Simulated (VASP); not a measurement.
**From VASP inputs to the unnamed code: CsI (rocksalt)**

INCAR

```
ISMEAR = -1
GGA = PE
NSW = 0
ENCUT = 520
EDIFF = 1E-7
LWAVE = .FALSE.
PREC = Accurate
NBANDS = 15
ISIF = 2
LASPH = .TRUE.
IBRION = -1
SIGMA = 0.02
LCHARG = .TRUE.
NELM = 120
LELF = .TRUE.
LREAL = .FALSE.
```

KPOINTS

```
KPOINTS created by Atomic Simulation Environment
0
Gamma
6 6 6
0 0 0
```

KPOINTS_OPT

```
special points
6
Reciprocal
0.0000000000 0.0000000000 0.0000000000 1
0.5000000000 0.0000000000 0.5000000000 1
0.5000000000 0.2500000000 0.7500000000 1
0.3750000000 0.3750000000 0.7500000000 1
0.5000000000 0.5000000000 0.5000000000 1
0.6250000000 0.2500000000 0.6250000000 1
```

POSCAR

```
Cs I
 1.0000000000000000
     0.0000000000000000    3.8932108409122783    3.8932108409122783
     3.8932108409122783   -0.0000000000000000    3.8932108409122783
     3.8932108409122783    3.8932108409122783   -0.0000000000000000
 Cs  I
   1   1
Cartesian
  0.0000000000000000 -0.0000000000000000 -0.0000000000000000
  3.8932108409122783  3.8932108409122783  3.8932108409122783
```

VASP ran with the recommended PBE PAW datasets (16 valence electrons in the cell).

**Question.** Translate these files to an unnamed-code input.

**Answer.** 

```yaml
crystal:
  lattice:
    - [0.0, 3.8932108409, 3.8932108409]
    - [3.8932108409, 0.0, 3.8932108409]
    - [3.8932108409, 3.8932108409, 0.0]
  atoms:
    - { symbol: Cs, position: [0.0, 0.0, 0.0] }
    - { symbol: I, position: [0.5, 0.5, 0.5] }
kpoints:
  mp_grid: { grid: [6, 6, 6] }
  band_path:
    path:
      - [[0.0, 0.0, 0.0], [0.5, 0.0, 0.5], [0.5, 0.25, 0.75], [0.375, 0.375, 0.75], [0.0, 0.0, 0.0], [0.5, 0.5, 0.5], [0.625, 0.25, 0.625], [0.5, 0.25, 0.75], [0.5, 0.5, 0.5], [0.375, 0.375, 0.75]]
      - [[0.625, 0.25, 0.625], [0.5, 0.0, 0.5]]
    npoints: 10
hamiltonian:
  xc: pbe
scf:
  occupations: { method: fermi_dirac, width: 0.02 }
  n_extra_bands: 4
output:
  forces: true
  stress: true
  eigenvalues: true
```

Other inputs would serve too.

```csv
,VASP,unnamed code
gap between bands v and c,3.91 eV,3.92 eV
least direct gap,3.91 eV,3.92 eV
pressure,0.3 GPa,0.2 GPa
```

Datasets and cutoffs are each program's own. VASP's cell holds 16 valence electrons and the unnamed code's 26. The unnamed code's stress includes a Pulay correction; VASP's doesn't. The unnamed code solved a whole band path, VASP its corner points and band edges.

Run time: the PBE single point behind this (2 atoms in its input) needed 45 s on one MPI rank of Intel Xeon Platinum 8488C. The command was `mpirun -np 1 vasp_std`. The host was shared with other jobs.
